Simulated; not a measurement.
## BeS: relaxed-ion elastic tensor

These are results of an electronic-structure code, DFT PBE, scalar-relativistic, plane waves, PAW, not measurements. Cutoff 420 eV, 12×12×4 k-points (Γ-centred), fixed occupations. No spin polarisation.

Relaxed structure:
```
CELL_PARAMETERS angstrom
3.43937 0.00000 0.00000
-1.71969 2.97859 0.00000
0.00000 0.00000 5.66711
ATOMIC_POSITIONS crystal
Be 0.66667 0.33333 0.06294
Be 0.33333 0.66667 0.56294
S 0.66667 0.33333 0.43706
S 0.33333 0.66667 0.93706
```

The structure comes from a generated guess, relaxed at this level; another structure or a mixture of phases may lie lower.

Question: Give the relaxed-ion elastic constants (GPa, Voigt order xx yy zz yz xz xy, on the Cartesian axes of the cell above).

Answer:
C11 = 186.4, C12 = 52.9, C13 = 35.5, C22 = 186.4, C23 = 35.5, C33 = 213.5, C44 = 55.4, C55 = 55.4, C66 = 66.8 GPa; the others vanish.

Question: Is the crystal stable against homogeneous strain?

Answer: Yes: the least eigenvalue of the tensor is 55.4 GPa.

Question: And the moduli of a polycrystal (Hill averages)?

Answer: B = 93 GPa, G = 65 GPa, E = 159 GPa, ν = 0.21.

Time and hardware: the PBE elastic-constant run behind this (4 atoms in its input) took 4.2 min of wall time on one thread of Intel Xeon Platinum 8259CL (Skylake/Cascade Lake), with a peak memory of 0.53 GiB. The host was shared, so the time is rough. The program was a development build.
